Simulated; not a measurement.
input.yaml

```yaml
crystal:
  lattice:
    - [3.5188312268, 0.0, 0.0]
    - [-1.7594156134, 3.047397234, 0.0]
    - [0.0, 0.0, 11.2788741121]
  atoms:
    - { symbol: Lu, position: [0.0, 0.0, 1.0] }
    - { symbol: Lu, position: [0.0, 0.0, 0.5] }
    - { symbol: Lu, position: [0.3333333333, 0.6666666667, 0.25] }
    - { symbol: Lu, position: [0.6666666667, 0.3333333333, 0.75] }
hamiltonian:
  xc: pbe
  pseudopotentials:
    kind: paw
    paw:
      Lu: "pseudopotentials/Lu.paw"
basis:
  ecutwfc: 420
  fft_grid_basis: typed
kpoints:
  mp_grid: { grid: [14, 14, 4], shift: [0, 0, 0] }
magnetization:
  spin_polarized: false
scf:
  occupations: { method: fermi_dirac, width: 0.1 }
output:
  stress: true
```

and its output:

```
Engine: dft, x86_64-unknown-linux-gnu
Pseudopotentials: kind: paw
Pseudopotential: Lu, paw, valence charge 25, recommended cutoff 420 eV (normal) 
Functional definition: PBE
  parameter kappa = 0.804
  parameter beta = 0.06672455060314922
  exchange = pbe_x(kappa = kappa, mu = beta*pi^2/3)
  correlation = pbe_c(beta = beta)
Crystal: 4 atoms, lattice volume = 120.946 Å³
Basis set: ecut = 420 eV, 2359 PW (Γ)
Bands: 60, of which v1, the nominal top of the filled ones, is band 50 counted from 1 (49 counted from 0)
Symmetry: 24 space group operations
Space group: P63/mmc (ITA 194), of the structure as read, at distance tolerance 4.9e-5 Å
k-points: 72 of 784
Non-local potential: Lu, projectors of the file, l = 0: 3, l = 1: 2, l = 2: 2, l = 3: 3
PAW form: soft (Blöchl's): semilocal exchange-correlation on the pseudo side does not see the compensation charge
PAW one-centre angular grid: Lu, 590 points (default); XC on 64 Gauss nodes
Initial density: superposition of atomic densities (neutral atoms: chi_scale 0, normalization atom), corrected by the library's trained network
Initial wavefunctions: pseudopotential atomic-orbital guess
Functional: x = pbe(κ = 0.804, μ = 0.2195149727645171), c = pbe(β = 0.06672455060314922)
SCF iter   1: F=—  HF=-58929.715530 eV  |F-HF|=—  |Δ(HF+E_count)|=         —  Δρ=1.53e-3  dr2=2.04e-3  ethr=1.77e-3  ⟨swp⟩=6.8  Hψ=16266  notcnv=0
SCF iter   2: F=—  HF=-58929.705207 eV  |F-HF|=—  |Δ(HF+E_count)|=   1.03e-2  Δρ=1.75e-3  dr2=2.54e-3  ethr=2.04e-6  ⟨swp⟩=3.9  Hψ=13866  notcnv=0
SCF iter   3: F=—  HF=-58929.701758 eV  |F-HF|=—  |Δ(HF+E_count)|=   3.45e-3  Δρ=8.43e-4  dr2=7.45e-4  ethr=2.04e-6  ⟨swp⟩=3.1  Hψ=10352  notcnv=0
SCF iter   4: F=—  HF=-58929.701466 eV  |F-HF|=—  |Δ(HF+E_count)|=   2.93e-4  Δρ=3.26e-4  dr2=1.46e-4  ethr=7.45e-7  ⟨swp⟩=2.1  Hψ=8374  notcnv=0
SCF iter   5: F=—  HF=-58929.701454 eV  |F-HF|=—  |Δ(HF+E_count)|=   1.12e-5  Δρ=6.48e-5  dr2=6.94e-6  ethr=1.46e-7  ⟨swp⟩=2.0  Hψ=7508  notcnv=0
SCF iter   6: F=—  HF=-58929.701456 eV  |F-HF|=—  |Δ(HF+E_count)|=   1.23e-6  Δρ=2.39e-5  dr2=5.32e-7  ethr=6.94e-9  ⟨swp⟩=2.5  Hψ=8296  notcnv=0
SCF iter   7: F=—  HF=-58929.701454 eV  |F-HF|=—  |Δ(HF+E_count)|=   1.59e-6  Δρ=1.50e-5  dr2=1.74e-7  ethr=5.32e-10  ⟨swp⟩=3.0  Hψ=10778  notcnv=0
SCF iter   8: F=—  HF=-58929.701452 eV  |F-HF|=—  |Δ(HF+E_count)|=   2.20e-6  Δρ=8.14e-6  dr2=3.56e-8  ethr=1.00e-10  ⟨swp⟩=7.0  Hψ=24598  notcnv=0
SCF iter   9: F=—  HF=-58929.701451 eV  |F-HF|=—  |Δ(HF+E_count)|=   5.12e-7  Δρ=2.01e-6  dr2=5.42e-9  ethr=3.56e-11  ⟨swp⟩=6.9  Hψ=23520  notcnv=0
SCF iter  10: F=-58929.701451 eV  HF=-58929.701451 eV  |F-HF|=3.58e-9  |Δ(HF+E_count)|=   2.46e-8  Δρ=4.42e-7  dr2=2.93e-10  ethr=5.42e-12  ⟨swp⟩=5.7  Hψ=19699  notcnv=0
SCF 1 converged in 10 iterations: F = -58929.701451 eV  dr2 = 2.93e-10
SCF converged after 10 iterations
Free energy (F): -58929.701451 eV
Harris-Foulkes:  -58929.701451 eV  (|F-HF|=3.58e-9)
Internal energy: -58929.483758 eV  (E = F + TS)
E sigma→0 (E₀):  -58929.592605 eV
Entropy (-TS):   -0.217693 eV (-54.423 meV/atom)
Fermi energy:    13.172298 eV
--- Per-component energies (eV) ---
  E_band       = -78.846678
  E_kinetic    = 1667.583587
  E_local      = -27267.928494  (includes V_loc(G=0)·N_el)
  E_nonlocal   = 2306.724264
  E_hartree    = 11416.711224
  E_xc         = -869.372194
  E_vxc        = -1028.609783  (∫ρ·V_xc dr)
  E_paw        = -29496.937179  (= ΣΔE_a)
  E_vpaw       = 1409.958677  (= ΣTr[D̂ρ^β])
  E_aug_tail   = 0.000150  (compensation charges beyond the density's cutoff)
  E_ewald      = -16686.265116
  E_smearing   = -0.217693  (= −TS)
  E_closure    = -0.000000  (closes the sum)
  Σ components = -58929.701451   (vs F -58929.701451, Δ=0.00e0)
--- Stress (GPa, compression-positive) ---
       -1.573743       0.000000       0.000000
        0.000000      -1.573743       0.000000
        0.000000       0.000000      -1.592797
  P = ⅓ Tr σ = -1.5801 GPa (-15.801 kbar)
```

Run time: the PBE equation of state behind this (4 atoms in its input) took 45 s (wall time) on one thread (processor not recorded). The program was a development build.
